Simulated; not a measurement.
Method: DFT PBE, scalar-relativistic, plane waves, PAW. All cells share a 420 eV cutoff and Γ-centred k meshes spaced about 0.3 Å⁻¹ or finer (0.25 for metals, 2π included). No spin polarisation.

Relaxed structures of B2P3, with energies over the first row. Coordination counts P atoms around B (those within 1.25 times the shortest such distance or 1.15 times the sum of covalent radii, 1.27 where that leaves under three).

| # | form | sites | V (Å³/atom) | coordination | ΔE (meV/atom) |
| --- | --- | --- | --- | --- | --- |
| 1 | P3m1 | B 1b, 1b, 1c, 1a; P 1b, 1b, 1c, 1a, 1c, 1a | 12.6 | B 4 | 0 |
| 2 | R-3m | B 6c, 6c; P 6c, 6c, 6c | 13.1 | B 4 | 182 |

A further structure, relaxed alike:

```cif
data_structure
_symmetry_space_group_name_H-M 'P 1'
_symmetry_Int_Tables_number 1
_cell_length_a 3.2163
_cell_length_b 3.2163
_cell_length_c 14.1784
_cell_angle_alpha 90.000
_cell_angle_beta 90.000
_cell_angle_gamma 120.000
_cell_volume 127.02
loop_
_atom_site_label
_atom_site_type_symbol
_atom_site_fract_x
_atom_site_fract_y
_atom_site_fract_z
_atom_site_occupancy
B1 B 0.33333 0.66667 0.18537 1
B2 B 0.00000 0.00000 0.37051 1
B3 B 0.66667 0.33333 0.81463 1
B4 B 0.00000 0.00000 0.62949 1
P1 P 0.33333 0.66667 0.04452 1
P2 P 0.00000 0.00000 0.23098 1
P3 P 0.66667 0.33333 0.41575 1
P4 P 0.66667 0.33333 0.95548 1
P5 P 0.00000 0.00000 0.76902 1
P6 P 0.33333 0.66667 0.58425 1
```

Task: Where does it fall in the ranking, and at what energy?

Result: It falls between rows 1 and 2, 157 meV/atom above row 1, with space group P-3m1 (No. 164) and 12.7 Å³/atom. Counting P atoms around B, this cell and row 1 both have B 4. This cell and row 1 both hold P–P nets. Around B on its first site lie 4 P at 1.97–2.00 Å; B on its second site has 4 P at 1.96–1.98 Å; P on its first site has 1 B at 2.00 Å and 3 P at 2.25 Å; P on its second site is surrounded by 4 B at 1.97–1.98 Å; 1 more site not described.

The k mesh leaves some 4 meV/atom of noise in the energy of each metallic cell. No dispersion correction is applied, so the spacing and binding between layers, chains or molecules are poorly described (P3m1, P-3m1, R-3m), and this can change margins and order among such cells. With atoms moved at random, row 1 came back. Row 2 and the further cell had no clear such test and can be saddle points.

Wall time of the runs, where recorded: PBE cell relaxation (3 runs, 10 atoms), 98 s to 4.3 min each on one thread of Intel Xeon Platinum 8488C (Sapphire Rapids); PBE phonon run, 6.4 min on 3 threads of Intel Xeon Platinum 8259CL (Skylake/Cascade Lake). Launch command of the longest: `dft run input.yaml --threads 3 --pin off --max-ram 7680MiB --backend cpu --events-out ev --progress --plain --runs-dir out`. This isn't a like-for-like benchmark. The hosts were shared with other jobs. The program was a development build.
